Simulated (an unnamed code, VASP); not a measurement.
One calculation of NbP, two programs

```
Nb P
1.0
     3.26683    0.00000    0.00000
    -1.63342    2.82916    0.00000
     0.00000    0.00000    3.23439
Nb P
1 1
Direct
  0.00000 0.00000 0.00000
  0.33330 0.66670 0.50000
```

The cell was built by a generator and needn't be a form met in nature.

Alike in both runs: task single point; functional PBEsol; k mesh 12 × 12 × 10; no spin polarisation.

|  | VASP | unnamed code |
| --- | --- | --- |
| version | VASP 6.6.1 | unnamed code |
| potentials or method | VASP PAW PBE potentials, release 64 (Nb_sv, P) | PAW plane waves |
| plane-wave cutoff (eV) | 520 | 420 |
| occupations | fermi-dirac, width 0.1 eV | fermi-dirac |
| valence electrons in the cell | 18 | 18 |

|  | VASP | unnamed code | unnamed code less VASP |
| --- | --- | --- | --- |
| pressure (GPa) | 9.9 | 10.2 | +0.31 |
| largest component of the traceless stress (GPa) | 4.01 | 4.02 | +0.008 |

The unnamed code warned: «structure_snapped_to_symmetry».

Caveats: the PAW data sets were made with another functional, which shifts forces and pressure a little (VASP).
